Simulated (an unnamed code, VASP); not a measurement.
One calculation of ZnF2, two programs

```
Zn F
1.0
     4.69769    0.00000    0.00000
     0.00000    4.72416    0.00000
     0.00000    0.00000    3.12909
Zn F
2 4
Cartesian
  0.0000 0.0000 0.0000
  2.3488 2.3621 1.5645
  1.4162 1.4446 0.0000
  0.9327 3.8067 1.5645
  3.2815 3.2795 0.0000
  3.7650 0.9174 1.5645
```

The cell was built by a generator and needn't be a form met in nature.

Alike in both runs: functional PBEsol; k mesh 4 × 4 × 6; occupations gaussian, width 0.1 eV; no spin polarisation.

The unnamed code relaxed the structure, and its values are those at the end. VASP's run is a single point on that final structure, the one shown.

|  | VASP | unnamed code |
| --- | --- | --- |
| version | VASP 6.6.1 | unnamed code |
| potentials or method | VASP PAW PBE potentials, release 64 (Zn, F) | scalar-relativistic, plane waves, PAW |
| plane-wave cutoff (eV) | 520 | 420 |
| valence electrons in the cell | 52 | 52 |

```csv
,VASP,unnamed code,unnamed code less VASP
gap on the k mesh at the Fermi level (eV),3.36,3.45,+0.085
least direct gap on the mesh (eV),3.36,3.45,+0.085
pressure (GPa),0.9,0.2,-0.61
rms of the force components (eV/Å),0.003,0.003,0.0000
```

With one functional, cell and mesh, what is left measures potentials, basis and numerics.

Caveats: the PAW data sets were made with another functional, which shifts forces and pressure a little (VASP). PBEsol gaps usually lie below the measured ones, often by a third to a half.

Cost of the runs:

- unnamed code: 10 s of wall time on 4 threads of an Arm Neoverse V1, started by `dft run input.yaml --threads 4 --pin off --max-ram 10240MiB --backend cpu --events-out ev --progress --plain --runs-dir out`.

Each run was timed once on a shared host, so it is rough. The unnamed code's time covers its whole relaxation, of 7 steps. The unnamed code was a development build.
